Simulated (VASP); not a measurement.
A run of VASP 6.6.1 is set up as follows.

INCAR

```
PREC = Accurate
ENCUT = 520
EDIFF = 1E-7
ISMEAR = 0
SIGMA = 0.02
LREAL = False
LASPH = True
NELM = 60
ALGO = Normal
ISIF = 2
LWAVE = False
LCHARG = False
LMAXMIX = 4
GGA = CA
NBANDS = 27
KPAR = 2
```

The input KPOINTS:

```
regular mesh
0
Gamma
  8 8 8
```

POSCAR

```
SrHfO3                                  
1.0
    4.0604363876     -0.0000000000      0.0000000000
    0.0000000000      4.0604363876     -0.0000000000
   -0.0000000000     -0.0000000000      4.0604363876
  Sr              Hf              O             
     1     1     3
Direct
     0.0000000000000000    0.0000000000000000    0.0000000000000000
     0.5000000000000000    0.5000000000000000    0.5000000000000000
     0.5000000000000000    0.5000000000000000    0.0000000000000000
     0.0000000000000000    0.5000000000000000    0.5000000000000000
     0.5000000000000000    0.0000000000000000    0.5000000000000000
```

File KPOINTS_OPT:

```
path GXMGRX,MR
15
line-mode
reciprocal
 0.0000000000  0.0000000000  0.0000000000  G
 0.0000000000  0.5000000000  0.0000000000  X

 0.0000000000  0.5000000000  0.0000000000  X
 0.5000000000  0.5000000000  0.0000000000  M

 0.5000000000  0.5000000000  0.0000000000  M
 0.0000000000  0.0000000000  0.0000000000  G

 0.0000000000  0.0000000000  0.0000000000  G
 0.5000000000  0.5000000000  0.5000000000  R

 0.5000000000  0.5000000000  0.5000000000  R
 0.0000000000  0.5000000000  0.0000000000  X

 0.5000000000  0.5000000000  0.0000000000  M
 0.5000000000  0.5000000000  0.5000000000  R
```

Potentials or basis: VASP PAW LDA potentials, release 64 (Sr_sv, Hf_pv, O).

The run is started by

```sh
$ cat potpaw_LDA.64/Sr_sv/POTCAR potpaw_LDA.64/Hf_pv/POTCAR potpaw_LDA.64/O/POTCAR > POTCAR
$ mpirun -np 2 vasp_std > vasp.out
```

What does it give for the pressure?

0.2 GPa.

Estimate the band gap along the path.

3.65 eV, indirect (least direct gap 3.89 eV).

Estimate the band gap on the k mesh.

3.65 eV, indirect (least direct gap 3.89 eV).

Levels at the corners of the path, in eV from the valence-band top:
```
point  band 15  band 16  band 17  band 18  band 19  band 20  band 21  band 22  band 23  band 24
    Γ    -1.08    -1.08    -0.24    -0.24    -0.24     3.65     3.65     3.65     4.77     4.91
    X    -2.10    -2.10    -1.82    -0.43    -0.43     4.27     6.55     6.66     6.73     6.73
    X    -2.10    -2.10    -1.82    -0.43    -0.43     4.27     6.55     6.66     6.73     6.73
    M    -2.65    -1.50    -1.50    -0.83    -0.08     6.65     6.65     6.87     7.05     8.49
    M    -2.65    -1.50    -1.50    -0.83    -0.08     6.65     6.65     6.87     7.05     8.49
    Γ    -1.08    -1.08    -0.24    -0.24    -0.24     3.65     3.65     3.65     4.77     4.91
    Γ    -1.08    -1.08    -0.24    -0.24    -0.24     3.65     3.65     3.65     4.77     4.91
    R    -3.66    -3.66     0.00     0.00     0.00     6.25     6.25     6.25     8.47     8.47
    R    -3.66    -3.66     0.00     0.00     0.00     6.25     6.25     6.25     8.47     8.47
    X    -2.10    -2.10    -1.82    -0.43    -0.43     4.27     6.55     6.66     6.73     6.73
    M    -2.65    -1.50    -1.50    -0.83    -0.08     6.65     6.65     6.87     7.05     8.49
    R    -3.66    -3.66     0.00     0.00     0.00     6.25     6.25     6.25     8.47     8.47
```

Caveat: spin-orbit coupling is left out, which moves the levels of the heavy elements.

Timing: the LDA band structure behind this (5 atoms in its input) took 54 s (wall time) on 2 MPI ranks of Intel Xeon Platinum 8488C (Sapphire Rapids). The host was shared, so the time is rough.
